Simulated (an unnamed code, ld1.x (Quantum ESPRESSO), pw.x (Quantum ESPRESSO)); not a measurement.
**Ni (Z = 28): does the PAW potential hold in the solid?**

Ni (Z = 28), PAW, made with ld1.x (Quantum ESPRESSO) 7.5 (PBEsol, scalar-relativistic). Core [Ne], reference 3s2 3p6 3d8 4s2 4p0. Waves: 3s (bound): rcut 1.00, rcutus 1.15 bohr; 4s (bound): rcut 1.00, rcutus 1.15 bohr; 3p (bound): rcut 1.40, rcutus 1.50 bohr; 4p (bound, empty): rcut 1.40, rcutus 1.50 bohr; 3d (bound): rcut 1.15, rcutus 1.50 bohr; 3d channel at -0.1 Ry: rcut 1.15, rcutus 1.50 bohr; 4f channel at 0.3 Ry: rcut 1.15, rcutus 1.30 bohr; 4f channel at 0.9 Ry: rcut 1.15, rcutus 1.30 bohr. Local part: all-electron potential smoothed inside 1.00 bohr (lloc = -1). Core correction: Bessel-smoothed model core inside 1.00 bohr. Augmentation charge: PSQ, radius 1.10 bohr.

Atomic tests: largest excitation error: -75 meV (all-electron minus pseudo) for 3s2 3p6 3d9 4s0 4p0, out of 7 test configurations; lowest eigenvalue of the overlap operator: -3.47 (p channel); it is negative, so in a basis up to 400 Ry S is not positive definite; density cutoff estimated by the generator: 446 Ry.

Crystal test: diamond Ni in pw.x 7.5, no spin, 9³ k-points, Fermi–Dirac smearing 0.01 Ry, cutoffs 110/880 Ry. The lattice is a test structure that the element need not adopt, and mesh and smearing are coarse. Spin polarisation and strong correlation are left out, which matters for this element.

pw.x input:

```
&control
  calculation='scf', prefix='x', pseudo_dir='./', outdir='./tmp', tstress=.true., disk_io='none'
/
&system
  ibrav=0, nat=2, ntyp=1, ecutwfc=110, ecutrho=880, nbnd=28,
  occupations='smearing', smearing='fd', degauss=0.01
/
&electrons
  conv_thr=1e-09, mixing_beta=0.4, electron_maxstep=70
/
ATOMIC_SPECIES
Ni 1.0 Ni.UPF
CELL_PARAMETERS angstrom
  0.00000000 2.50356824 2.50356824
  2.50356824 0.00000000 2.50356824
  2.50356824 2.50356824 0.00000000
ATOMIC_POSITIONS crystal
Ni 0.0000 0.0000 0.0000
Ni 0.2500 0.2500 0.2500
K_POINTS automatic
9 9 9 0 0 0
```

```bash
pw.x < Ni.scf.in > Ni.scf.out
```

Q: How does the run end?

A: Failed (cdiaghg: S matrix not positive definite). The atomic test gives a lowest overlap eigenvalue of -3.47 in the p channel. The ghost test of this file was not conclusive. Its overlap operator is not positive definite. The log shows:

```
Message from routine setup:
     using ibrav=0 with symmetry is DISCOURAGED, use correct ibrav instead
     lattice parameter (alat)  =       6.6907  a.u.
     unit-cell volume          =     211.7897 (a.u.)^3
     number of electrons       =        36.00
     number of Kohn-Sham states=           28
     kinetic-energy cutoff     =     110.0000  Ry
     charge density cutoff     =     880.0000  Ry
     scf convergence threshold =      1.0E-09
     Exchange-correlation= SLA  PW   PSX  PSC
     number of k points=    35  Fermi-Dirac smearing, width (Ry)=  0.0100
     iteration #  1     ecut=   110.00 Ry     beta= 0.40
     Error in routine cdiaghg (99):
     S matrix not positive definite
```
